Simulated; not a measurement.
A relaxed cell of C is given with its symmetry left out. The cell was found from a structure generator's guess, not taken from experiment.

The calculation used an electronic-structure code, DFT PBE, scalar-relativistic, plane waves, PAW. Cutoff 420 eV, Γ-centred mesh, Gaussian smearing, no spin polarisation.

```
CELL_PARAMETERS angstrom
0.00000 5.14491 2.17625
1.25664 0.00000 2.17625
1.25664 5.14491 0.00000
ATOMIC_POSITIONS crystal
C 0.92984 0.92984 0.07016
C 0.18419 0.34217 0.65783
C 0.34217 0.18419 0.81581
```

Energies count from the standard state of C at the same level.

**Question.** What space group does it have?

**Answer.** Fmm2 (No. 42). Conventional cell: a = 2.513 Å, b = 10.290 Å, c = 4.352 Å. C on a site of symmetry mm2 is surrounded by 6 C at 1.66 Å; C on a site of symmetry m is surrounded by 4 C at 1.63–1.66 Å.

**Question.** How far does it lie from the standard state of C?

**Answer.** +2.67 eV/atom. So it is a metastable form at best.

**Question.** Is it a metal?

**Answer.** Yes, bands cross the Fermi level on the 22×22×10 mesh.

The last run used a 22×22×10 mesh (in the run's order of axes) for its 3-atom cell and Gaussian smearing of 0.10 eV. The end has C2 (No. 5) at a tolerance of 0.01 Å; the cell shown is made exact in the group found at 0.05 Å. No dispersion correction is applied, so the spacing and binding between layers, chains or molecules are poorly described. The reference form of C is held partly by dispersion forces, which this level lacks. Symmetry constrained the relaxation, so the result can be a saddle point. Another cell of C relaxed alike, in P6/mmm, lies 2.67 eV/atom lower, so this cell isn't the stable form at this level.

Wall times, where recorded: PBE single point (3 runs, 3 atoms), 17 to 24 s each; PBE cell relaxation (4 runs, 2 to 3 atoms), 19 s to 23 min each. They ran on one thread of Arm Neoverse N1. Launch command: `dft run input.yaml --threads 1 --pin off --max-ram 2560MiB --backend cpu --events-out ev --progress --plain --runs-dir out`. This isn't a like-for-like benchmark. The hosts were shared, so the times are rough. The program was a development build.
